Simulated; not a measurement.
**CuO, rocksalt type: two electronic states of one cell**

An SCF can end in more than one state. Here CuO, rocksalt type, a borrowed structure type, volume estimated, is run from each state found earlier: which lies lowest, and what else changes?

Computed, not measured: unnamed code, DFT, r2SCAN, plane waves, PAW.

### 1 The structure

The structure is cubic, space group Fm-3m (No. 225). Conventional cell: a = 4.203 Å, b = 4.203 Å, c = 4.203 Å, α = 90.00°, β = 90.00°, γ = 90.00°. Cu (site symmetry m-3m) is surrounded by 6 O at 2.10 Å. Around O (site symmetry m-3m) lie 6 Cu at 2.10 Å.

Structure file:

```cif
data_structure
_symmetry_space_group_name_H-M 'P 1'
_symmetry_Int_Tables_number 1
_cell_length_a 5.1481
_cell_length_b 5.1481
_cell_length_c 5.1481
_cell_angle_alpha 33.557
_cell_angle_beta 33.557
_cell_angle_gamma 33.557
_cell_volume 37.13
loop_
_atom_site_label
_atom_site_type_symbol
_atom_site_fract_x
_atom_site_fract_y
_atom_site_fract_z
_atom_site_occupancy
Cu1 Cu 0.00000 0.00000 0.00000 1
Cu2 Cu 0.50000 0.50000 0.50000 1
O1 O 0.25000 0.25000 0.25000 1
O2 O 0.75000 0.75000 0.75000 1
```

The states: A, no atom with a moment over 0.3 μB (collinear spin); B, Cu1 down, Cu2 down, O3 down, O4 down (collinear spin). Each run reads its own saved solution as saved_state.

### 2 Run from state A

The input, input.yaml:

```yaml
crystal:
  lattice:
    - [4.2034136, 2.1017068, 2.1017068]
    - [2.1017068, 4.2034136, 2.1017068]
    - [2.1017068, 2.1017068, 4.2034136]
  atoms:
    - { symbol: Cu, position: [0.0, 0.0, 0.0], spin: 1.0 }
    - { symbol: Cu, position: [0.5, 0.5, 0.5], spin: -1.0 }
    - { symbol: O, position: [0.25, 0.25, 0.25] }
    - { symbol: O, position: [0.75, 0.75, 0.75] }
kpoints:
  mp_grid: { grid: [7, 7, 7], shift: [0, 0, 0] }
magnetization:
  spin_polarized: true
scf:
  occupations: { method: gaussian, width: 0.0195 }
  lower_state_search: "off"
  max_iter: 200
hamiltonian:
  pseudopotentials: { kind: paw }
  xc: r2scan
basis:
  ecutwfc: 500
  fft_grid_basis: typed
output:
  forces: true
  stress: true
  eigenvalues: true
  bader: true
  populations: true
  elf: true
  write_potential: true
  volumetric_format: npy
  dos:
    e_range: [-12, 8]
    de: 0.05
    projected: { site_lists: { Cu: [Cu], O: [O] } }
checkpoint:
  read: saved_state
```

Standard output (excerpt; [...] marks lines left out):

```text
Warning: RAYON_NUM_THREADS=1 ignored (pool sized by the plan → 1); use --threads N
[...]
Pseudopotentials: kind: paw
Pseudopotential: Cu, paw, valence charge 19, recommended cutoff 500 eV (meta_gga), Cu.paw
Pseudopotential: O, paw, valence charge 6, recommended cutoff 500 eV (meta_gga), O.paw
Functional definition: r2SCAN
[...]
Crystal: 4 atoms, lattice volume = 37.134 Å³
Basis set: ecut = 500 eV, 923 PW (Γ), exchange–correlation on 160×160×160 points (64 copies of the dense FFT grid, shifted against one another)
Bands: 32, of which v1, the nominal top of the filled ones, is band 25 counted from 1 (24 counted from 0)
Symmetry: 12 space group operations
Space group: R-3m (ITA 166), of the structure as read, at distance tolerance 3.3e-5 Å
Magnetic group: BNS 166.102 (UNI 1332), of the structure as read, at distance tolerance 3.3e-5 Å
k-points: 44 of 343
[...]
Starting moments: Σ|m| = 2 μB on 2 of 4 sites; this step starts from the density that it was given
[...]
the translation (0.5, 0.5, 0.5) carries every atom to within crystal.symmetry.tolerance of an atom of its element with the starting moment reversed, but both spin channels are solved: the run starts from a saved state that isn't shown to keep it, or this solve from the single point that [...]
SCF iter   1: F=-14396.670634 eV  HF=-14396.390034 eV  |F-HF|=2.81e-1  |Δ(HF+E_count)|=         —  Δρ=1.12e-2 (↑1.12e-2 ↓1.12e-2)  dr2=3.69e-3  dr2_τ=4.51e-4  dr2_m=2.99e-2  M=0.004 μB ∫|m|=0.037 μB  β_m=0.30  ethr=7.32e-6  ⟨swp⟩=2.5  Hψ=16167  notcnv=0
[...]
WARN: the starting moments were not kept: the SCF closed with an absolute magnetisation of 7.4e-5 μB, where they sum to 2 μB in size (2 sites). That is at most 0.1 of that sum. Measured as dr2_m measures the in/out step, that magnetisation stands 6.1e-9 eV from none, at or under the [...]
SCF converged after 25 iterations
Magnetization: 0.0000 μB (25.0000 up, 25.0000 down)
Absolute magnetization: 0.0001 μB (∫|ρ↑−ρ↓|, with the PAW one-centre terms)
Spin contamination: 0.0000 ħ² per cell (⟨S²⟩ above its minimum at these occupations)
Per-site moments (μB) at R_I (Å): [(3.906805650021379e-5, 0.8669540549999999), (-1.8237669932821903e-5, 0.8669540550000001), (6.601353484093911e-6, 0.8669540550000001), (6.601353484067358e-6, 0.8669540549999999)]
Free energy (F): -14396.682005 eV
[...]
E sigma→0 (E₀):  -14396.681605 eV
Entropy (-TS):   -0.000799 eV (-0.200 meV/atom)
Fermi energy:    13.379829 eV
[...]
--- Forces (eV/Å), atoms counted from 1 ---
  atom   1  Cu     0.00000000     0.00000000    -0.00000000
  atom   2  Cu     0.00000000    -0.00000000     0.00000000
  atom   3  O      0.00000118     0.00000118     0.00000118
  atom   4  O     -0.00000118    -0.00000118    -0.00000118
[...]
--- Stress (GPa, compression-positive) ---
       -2.455710      -0.182229      -0.182229
       -0.182229      -2.455710      -0.182229
       -0.182229      -0.182229      -2.455710
  P = ⅓ Tr σ = -2.4557 GPa (-24.557 kbar)
--- Band table (eV; the first three rows and the last of 88) ---
[...]
--- Löwdin populations: 4 sites ---
  site symbol       q [e]    m [muB]
     0     Cu     17.9153     0.0000
     1     Cu     17.9153    -0.0000
     2      O      6.9735     0.0000
     3      O      6.9735     0.0000
  spilling = 0.004446 (of n_electrons = 50.000000)
--- Bader charges: 4 sites ---
  site symbol  charge [e]  shift [e]    m [muB]
     0     Cu      1.1215     0.0033     0.0000
     1     Cu      1.1215     0.0033     0.0000
     2      O     -1.1215     0.0033     0.0000
     3      O     -1.1215     0.0033     0.0000
  estimated error of the sums over rays = 3.5e-4 e
```

Wall time 92 s (1 thread of an Arm CPU, shared host); peak memory 0.69 GiB.

### 3 What state A looks like

States per cell by energy window, from dos.tsv and pdos.tsv (tetrahedra; eV from the Fermi level):

```tsv
from	to	total	Cu d	O p
-8.0	-7.0	0.77	0.14	0.51
-7.0	-6.0	2.77	0.44	1.97
-6.0	-5.0	3.98	1.37	2.51
-5.0	-4.0	4.03	1.42	2.55
-4.0	-3.0	0.53	0.26	0.26
-3.0	-2.0	6.34	6.01	0.29
-2.0	-1.0	8.29	6.99	1.05
-1.0	0.0	3.07	1.97	0.95
0.0	1.0	2.22	1.21	0.95
1.0	2.0	0.00	0.00	0.00
2.0	3.0	0.02	0.00	0.00
3.0	4.0	0.09	0.00	0.01
4.0	5.0	0.18	0.00	0.04
```

By element, from the tables in the log (a charge is positive for electrons lost): Löwdin charges also hold the electrons that the projection spills.

```tsv
element	atoms	Bader charge (e)	Bader volume (Å³)	Löwdin charge (e)
Cu	2	+1.12	8.6	+1.09
O	2	-1.12	10.0	-0.97
```

The Löwdin projection spills 0.4 % of the electrons and depends on the orbitals chosen; where it disagrees with Bader's partition, neither is an observable.

### 4 State B: the run

Edit input.yaml of step 2 so:

```diff
@@ -12,2 +12,13 @@
   mp_grid: { grid: [7, 7, 7], shift: [0, 0, 0] }
+  band_path:
+    path:
+      - [0.0, 0.0, 0.0]
+      - [0.5, 1.0, 0.5]
+      - [0.875, 1.25, 0.875]
+      - [1.125, 1.125, 0.75]
+      - [0.0, 0.0, 0.0]
+      - [1.0, 1.0, 1.0]
+      - [1.0, 1.25, 0.75]
+      - [0.5, 1.0, 0.5]
+    npoints: 8
 magnetization:
```

Standard output (excerpt; [...] marks lines left out):

```text
Warning: RAYON_NUM_THREADS=1 ignored (pool sized by the plan → 1); use --threads N
[...]
[... 4 set-up lines as earlier in the session ...]
[...]
Crystal: 4 atoms, lattice volume = 37.134 Å³
Basis set: ecut = 500 eV, 923 PW (Γ), exchange–correlation on 160×160×160 points (64 copies of the dense FFT grid, shifted against one another)
Bands: 32, of which v1, the nominal top of the filled ones, is band 25 counted from 1 (24 counted from 0)
[... 2 set-up lines as earlier in the session ...]
Magnetic group: BNS 166.102 (UNI 1332), of the structure as read, at distance tolerance 3.3e-5 Å
k-points: 44 of 343
[...]
Starting moments: Σ|m| = 2 μB on 2 of 4 sites; this step starts from the density that it was given
[...]
WARN: the starting moments were not kept: 1 of 2 ended reversed and 1 kept their direction, counting a site from 0.1 of the cell's largest site moment. The largest reversed, site 0 (counted from 0, in the order of the report's site_moments_mub), started with +1.0 μB and closes at -6.5e-1 [...]
E sigma→0 (E₀):  -14396.787940 eV
Entropy (-TS):   -0.000314 eV (-0.078 meV/atom)
Fermi energy:    13.404908 eV
[...]
--- Forces (eV/Å), atoms counted from 1 ---
  atom   1  Cu    -0.00000000     0.00000000    -0.00000000
  atom   2  Cu     0.00000000     0.00000000     0.00000000
  atom   3  O      0.00001654     0.00001654     0.00001654
  atom   4  O     -0.00001654    -0.00001654    -0.00001654
[...]
--- Stress (GPa, compression-positive) ---
        0.257258       0.114576       0.114576
        0.114576       0.257258       0.114576
        0.114576       0.114576       0.257258
  P = ⅓ Tr σ = 0.2573 GPa (2.573 kbar)
--- Band table (eV; the first three rows and the last of 88) ---
[...]
--- Löwdin populations: 4 sites ---
  site symbol       q [e]    m [muB]
     0     Cu     17.8743    -0.5685
     1     Cu     17.8743    -0.5684
     2      O      7.0074    -0.4262
     3      O      7.0074    -0.4262
  spilling = 0.004734 (of n_electrons = 50.000000)
--- Bader charges: 4 sites ---
  site symbol  charge [e]  shift [e]    m [muB]
     0     Cu      1.1549     0.0034    -0.6353
     1     Cu      1.1549     0.0034    -0.6353
     2      O     -1.1549     0.0034    -0.3601
     3      O     -1.1549     0.0034    -0.3601
  estimated error of the sums over rays = 3.7e-4 e
```

It took 92 s on 1 thread of an Arm CPU, shared host; peak memory 0.7 GiB.

### 5 What state B looks like

Counts of states in windows (eV from the Fermi level; tetrahedra), total and projected:

```tsv
from	to	total	up	down	Cu d	O p
-8.0	-7.0	0.98	0.17	0.80	0.19	0.63
-7.0	-6.0	2.54	1.38	1.17	0.44	1.78
-6.0	-5.0	3.87	0.98	2.88	1.45	2.30
-5.0	-4.0	3.80	2.71	1.09	1.47	2.26
-4.0	-3.0	1.31	0.76	0.55	0.81	0.48
-3.0	-2.0	7.94	2.09	5.84	7.22	0.59
-2.0	-1.0	6.19	3.96	2.22	4.84	1.18
-1.0	0.0	3.37	1.93	1.44	2.19	1.04
0.0	1.0	1.40	1.40	0.00	0.85	0.48
1.0	2.0	0.61	0.61	0.00	0.34	0.26
2.0	3.0	0.02	0.00	0.02	0.00	0.00
3.0	4.0	0.09	0.03	0.05	0.00	0.01
4.0	5.0	0.18	0.07	0.10	0.00	0.04
```

By element, from the tables in the log (a charge is positive for electrons lost): Löwdin charges also hold the electrons that the projection spills.

```tsv
element	atoms	Bader charge (e)	Bader volume (Å³)	Löwdin charge (e)	Bader moment, size (μB)
Cu	2	+1.15	8.5	+1.13	0.64
O	2	-1.15	10.1	-1.01	0.36
```

The Löwdin projection spills 0.5 % of the electrons and depends on the orbitals chosen; where it disagrees with Bader's partition, neither is an observable.

The main site moments: Cu1 down, Cu2 down, O3 down, O4 down.

### 6 The states side by side

```tsv
state	free energy (meV/atom)	largest site moment (μB)	size of the net moment (μB/cell)	gap (eV)	pressure (GPa)	largest force (eV/Å)	SCF cycles
A	26.5	0.00	0.00	metal	-2.5	0.00	25
B	0.0	0.65	1.99	metal	0.3	0.00	28
```

What this shows: State B lies lowest, 26.5 meV per atom under state A. At the same volume their pressures differ by 2.7 GPa, the state with the larger moments having the higher pressure, so it wants the larger volume. Every run converged, so convergence alone does not show that a state is the lowest.

Caveats: a 3d oxide or halide that comes out metallic without a U or exact exchange, which may be an insulator in nature; the k mesh is coarse for a cell without a gap.
